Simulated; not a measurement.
**HfSiSe: settings compared**

Run with:

```bash
dft run input.yaml --threads 1 --pin off --max-ram 2560MiB --backend cpu --events-out ev --progress --plain --runs-dir out
```

input.yaml:

```yaml
crystal:
  lattice:
    - [3.671178, 0.0, 0.0]
    - [0.0, 3.671178, 0.0]
    - [0.0, 0.0, 8.468832]
  atoms:
    - { symbol: Si, position: [0.0, 0.0, 0.0] }
    - { symbol: Si, position: [0.5, 0.5, 0.0] }
    - { symbol: Se, position: [0.5, 0.0, 0.6219] }
    - { symbol: Se, position: [0.0, 0.5, 0.3781] }
    - { symbol: Hf, position: [0.5, 0.0, 0.2574] }
    - { symbol: Hf, position: [0.0, 0.5, 0.7426] }
  symmetry: { tolerance: 0.0003 }
kpoints:
  mp_grid: { grid: [5, 5, 2], shift: [0, 0, 0] }
magnetization:
  spin_polarized: false
scf:
  occupations: { method: gaussian, width: 0.1605 }
hamiltonian:
  pseudopotentials: { kind: paw }
  xc: r2scan
basis:
  ecutwfc: 500
output:
  forces: true
  stress: true
  eigenvalues: true
  write_density: true
  write_potential: true
  elf: true
  volumetric_format: npy
relax:
  max_steps: 40
  cell: {}
```

Origin of the cell: a known structure type with other elements, at an estimated volume, so it need not be a known compound.

Output of this run (shortened):

```
SCF iter   1: F=—  HF=-43706.795737 eV  Δρ=7.02e-3  dr2=9.64e-2  dr2_τ=8.21e-2
SCF iter   2: F=—  HF=-43706.871503 eV  Δρ=4.17e-3  dr2=3.13e-2  dr2_τ=1.92e-3  defer=16
SCF iter   3: F=—  HF=-43706.870188 eV  Δρ=2.86e-3  dr2=1.50e-2  dr2_τ=2.66e-4  defer=16
SCF iter   4: F=—  HF=-43706.870464 eV  Δρ=6.87e-4  dr2=1.31e-3  dr2_τ=2.84e-5  defer=16
SCF iter   5: F=—  HF=-43706.870406 eV  Δρ=3.31e-4  dr2=1.79e-4  dr2_τ=2.75e-6  defer=16
SCF iter   6: F=—  HF=-43706.870421 eV  Δρ=1.07e-4  dr2=5.45e-5  dr2_τ=1.41e-6  defer=16
SCF iter   7: F=—  HF=-43706.870424 eV  Δρ=4.77e-5  dr2=7.37e-6  dr2_τ=1.08e-7  defer=16
SCF iter   8: F=—  HF=-43706.870424 eV  Δρ=1.16e-5  dr2=3.29e-7  dr2_τ=4.84e-9  defer=16
SCF iter   9: F=-43706.870424 eV  HF=-43706.870424 eV  Δρ=3.44e-6  dr2=4.47e-8  dr2_τ=1.38e-9
relax step   1: F+E_penalty+E_count = -43706.870424 eV  Δ(F+E_penalty+E_count) = +0.000e0 eV  max|allowed force component| = 6.906e-1 eV/Å  Δτ_max = 0.0000 Å  P = -6.086 GPa  Ω = 114.139 Å³ […]
relax step   2: F+E_penalty+E_count = -43706.495108 eV  Δ(F+E_penalty+E_count) = +3.753e-1 eV  max|allowed force component| = 2.771e0 eV/Å  Δτ_max = 0.1387 Å  P = +11.091 GPa  Ω = 102.713 Å³ […]
relax step   3: F+E_penalty+E_count = -43706.995897 eV  Δ(F+E_penalty+E_count) = -1.255e-1 eV  max|allowed force component| = 4.376e-1 eV/Å  Δτ_max = 0.0160 Å  P = +0.270 GPa  Ω = 108.292 Å³ […]
relax step   4: F+E_penalty+E_count = -43707.013840 eV  Δ(F+E_penalty+E_count) = -1.794e-2 eV  max|allowed force component| = 5.739e-2 eV/Å  Δτ_max = 0.0507 Å  P = +0.232 GPa  Ω = 109.237 Å³ […]
relax step   5: F+E_penalty+E_count = -43707.020812 eV  Δ(F+E_penalty+E_count) = -6.973e-3 eV  max|allowed force component| = 1.359e-1 eV/Å  Δτ_max = 0.0185 Å  P = +0.169 GPa  Ω = 109.643 Å³ […]
relax step   6: F+E_penalty+E_count = -43707.036335 eV  Δ(F+E_penalty+E_count) = -1.552e-2 eV  max|allowed force component| = 1.450e-1 eV/Å  Δτ_max = 0.0603 Å  P = +0.547 GPa  Ω = 110.477 Å³ […]
relax step   7: F+E_penalty+E_count = -43707.068503 eV  Δ(F+E_penalty+E_count) = -3.217e-2 eV  max|allowed force component| = 4.174e-1 eV/Å  Δτ_max = 0.1249 Å  P = +2.414 GPa  Ω = 113.015 Å³ […]
relax step   8: F+E_penalty+E_count = -43707.113431 eV  Δ(F+E_penalty+E_count) = -4.493e-2 eV  max|allowed force component| = 1.584e-1 eV/Å  Δτ_max = 0.0420 Å  P = +1.434 GPa  Ω = 115.456 Å³ […]
relax step   9: F+E_penalty+E_count = -43707.126502 eV  Δ(F+E_penalty+E_count) = -1.307e-2 eV  max|allowed force component| = 1.609e-2 eV/Å  Δτ_max = 0.0331 Å  P = -0.277 GPa  Ω = 118.737 Å³ […]
relax step  10: F+E_penalty+E_count = -43707.126912 eV  Δ(F+E_penalty+E_count) = -4.102e-4 eV  max|allowed force component| = 7.182e-3 eV/Å  Δτ_max = 0.0060 Å  P = -0.025 GPa  Ω = 118.208 Å³ […]
relax step  11: F+E_penalty+E_count = -43707.127538 eV  Δ(F+E_penalty+E_count) = -6.260e-4 eV  max|allowed force component| = 7.118e-3 eV/Å  Δτ_max = 0.0000 Å  P = -0.018 GPa  Ω = 118.208 Å³  stress off target by 3.75e-2 GPa […]
SCF 11 converged in 8 iterations: F = -43707.127538 eV  dr2 = 4.09e-12
basis re-selected at this cell: Δ(F+E_penalty+E_count) = -6.260e-4 eV, ΔP = +0.007 GPa vs the last step (what re-selecting the basis moved, of the pressure what is left beyond the Pulay corre […]
SCF converged after 8 iterations
Free energy (F): -43707.127538 eV
Harris-Foulkes:  -43707.127538 eV  (|F-HF|=7.28e-12)
Internal energy: -43707.111762 eV  (E = F + TS)
E sigma→0 (E₀):  -43707.119650 eV
Entropy (-TS):   -0.015776 eV (-2.629 meV/atom)
Fermi energy:    13.792669 eV
--- Per-component energies (eV) ---
  E_band       = -867.519327
  E_kinetic    = 1170.056454
  E_local      = -17845.294332  (includes V_loc(G=0)·N_el)
  E_nonlocal   = -3639.785488
  E_hartree    = 8523.878841
  E_xc         = -869.795928
  E_vxc        = -902.173457  (∫ρ·V_xc dr)
  E_paw        = -18789.934935  (= ΣΔE_a)
  E_vpaw       = 3258.953041  (= ΣTr[D̂ρ^β])
  E_aug_tail   = -0.000420  (compensation charges beyond the density's cutoff)
  E_vtau       = 42.967056  (kinetic-family band-sum trace: ∫τ·v_τ [+ j·A + Jᵃ·Aᵃ] dr)
  E_ewald      = -12253.196591
  E_core_change = -3.039363  (= ΣΔE_core)
  E_smearing   = -0.015776  (= −TS)
  Σ components = -43707.127538   (vs F -43707.127538, Δ=0.00e0)
--- Forces (eV/Å), atoms counted from 1 ---
  atom   1  Si     0.000000     0.000000     0.000000
  atom   2  Si     0.000000     0.000000     0.000000
  atom   3  Se    -0.000000     0.000000    -0.007118
  atom   4  Se    -0.000000     0.000000     0.007118
  atom   5  Hf     0.000000     0.000000    -0.004215
  atom   6  Hf     0.000000     0.000000     0.004215
  max |Σ_I F_I| component: 0.0 eV/Å
--- Stress (GPa, compression-positive) ---
       -0.037468       0.000000       0.000000
        0.000000      -0.037468       0.000000
        0.000000       0.000000       0.021593
  P = ⅓ Tr σ = -0.0178 GPa (-0.178 kbar)
--- Relaxed structure (10 steps of the walk, 9 accepted, 1 SCFs on fresh bases) ---
  F+E_penalty+E_count = -43707.127538 eV   max|allowed force component| = 7.118e-3 eV/Å   (the final SCF, on the basis selected at the relaxed cell)
  cell:  # Å, volume = 118.2079 Å³
    - [3.515591, 0.0, 0.0]
    - [0.0, 3.515591, 0.0]
    - [0.0, 0.0, 9.564221]
  atoms:
    - { symbol: Si, position: [0.0, 0.0, 1.365e-19] }
    - { symbol: Si, position: [0.5, 0.5, 1.365e-19] }
    - { symbol: Se, position: [0.5, 0.0, 0.654662] }
    - { symbol: Se, position: [0.0, 0.5, 0.345338] }
    - { symbol: Hf, position: [0.5, 0.0, 0.222912] }
    - { symbol: Hf, position: [0.0, 0.5, 0.777088] }
```

The same input was run again with these changes:

1. `basis.ecutwfc` 500 → "44.1 Ry"; `scf.mixing.algorithm` default → broyden; `scf.mixing.beta` default → 0.3; `scf.mixing.ndim` default → 16; `basis.ecutrho_ratio` default → 4
2. `kpoints.mp_grid.grid` [5, 5, 2] → [2, 2, 1]; `accuracy` default → low; `scf.eigensolver.kind` default → davidson
3. `kpoints.mp_grid.shift` [0, 0, 0] → [0.5, 0.5, 0.5]; `scf.occupations.width` 0.1605 → 0.005
4. `scf.convergence.dr2_threshold` default → 0.0; `scf.max_iter` default → 50

```json
{"run": "base", "end": "converged", "SCF iterations": "90", "volume (Å³/atom)": "19.70", "max force component (eV/Å)": "0.007", "moment (μB)": "–", "ΔE(σ→0) (meV/atom)": "0"}
{"run": "1", "end": "converged", "SCF iterations": "126", "volume (Å³/atom)": "19.69", "max force component (eV/Å)": "0.005", "moment (μB)": "–", "ΔE(σ→0) (meV/atom)": "-0.33"}
{"run": "2", "end": "converged", "SCF iterations": "55", "volume (Å³/atom)": "18.23", "max force component (eV/Å)": "0.001", "moment (μB)": "–", "ΔE(σ→0) (meV/atom)": "265.93"}
{"run": "3", "end": "converged", "SCF iterations": "69", "volume (Å³/atom)": "18.58", "max force component (eV/Å)": "0.006", "moment (μB)": "–", "ΔE(σ→0) (meV/atom)": "-0.56"}
{"run": "4", "end": "input refused", "SCF iterations": "0", "volume (Å³/atom)": "–", "max force component (eV/Å)": "–", "moment (μB)": "–", "ΔE(σ→0) (meV/atom)": "–"}
```

Energies are compared only where functional, datasets, charge and starting cell are the same.

Run 2, 3 relaxed to another structure than the base run, so its differences aren't those of the setting alone.

Not properties of the system: run 2 (too coarse or loose: `kpoints.mp_grid.grid` = [2, 2, 1], `accuracy` = low).

Caveats of the base run: no moments, though an odd count or open d shells may carry them; no spin-orbit coupling, though heavy elements are present; the k mesh is coarse if the cell is a metal; the relaxation held the start's symmetry, so the end may be a saddle point; wide smearing.

The base run ran for 3 min on 1 thread of Arm Neoverse V1 (shared host), peak memory 0.66 GiB, from the program's own first density.
